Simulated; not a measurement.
Computed with DFT PBE, scalar-relativistic, plane waves, PAW. Several structures of La3N were relaxed, and the powder pattern of one of them was computed from 10° to 70° in 2θ (λ = 1.5406 Å; lines under 1 % are left out).

Cu Kα1 powder pattern (kinematic, no thermal factors).
| 2θ (°) | relative intensity |
| --- | --- |
| 13.16 | 30 |
| 18.91 | 23 |
| 23.11 | 21 |
| 26.50 | 34 |
| 26.86 | 6 |
| 30.02 | 100 |
| 32.76 | 9 |
| 38.09 | 10 |
| 38.36 | 29 |
| 40.22 | 3 |
| 40.72 | 7 |
| 43.10 | 5 |
| 44.79 | 5 |
| 45.26 | 7 |
| 47.23 | 28 |
| 49.03 | 24 |
| 51.31 | 5 |
| 54.56 | 3 |
| 55.37 | 10 |
| 56.78 | 5 |
| 57.17 | 2 |
| 58.28 | 2 |
| 60.41 | 4 |
| 60.78 | 1 |
| 61.84 | 5 |
| 62.40 | 12 |
| 62.59 | 1 |
| 64.27 | 23 |
| 65.84 | 1 |
| 68.66 | 7 |
| 69.18 | 3 |
| 69.92 | 1 |

**Question.** Which structure gives it?
A.

```
La N
1.0
     9.80477    0.00000    0.00000
    -4.90239    8.49118    0.00000
     0.00000    0.00000    3.32226
La N
6 2
Direct
  0.77782 0.55564 0.25000
  0.77782 0.22218 0.25000
  0.44436 0.22218 0.25000
  0.22218 0.44436 0.75000
  0.55564 0.77782 0.75000
  0.22218 0.77782 0.75000
  0.33333 0.66667 0.25000
  0.66667 0.33333 0.75000
```

B.

```
La N
1.0
     4.54744    0.00000    0.00000
     0.00000    4.54744    0.00000
     0.00000    0.00000    4.54744
La N
3 1
Direct
  0.00000 0.50000 0.50000
  0.50000 0.00000 0.50000
  0.50000 0.50000 0.00000
  0.00000 0.00000 0.00000
```

C.

```
La N
1.0
     4.68973    0.00000    0.00000
     0.00000    4.68973    0.00000
     0.00000    0.00000    6.72190
La N
3 1
Cartesian
  2.3449 0.0000 0.6786
  0.0000 2.3449 0.6786
  2.3449 2.3449 4.3454
  2.3449 2.3449 6.5943
```

**Answer.** C. Its strongest line, at 2θ = 30.02°, has d = λ/(2 sin θ) = 2.974 Å and is the (1 1 1) reflection of the conventional P4mm cell with a = 4.690 Å, c = 6.722 Å. The others have their strongest lines at 27.8° (A); 34.1° (B).

The cells needn't be stable.
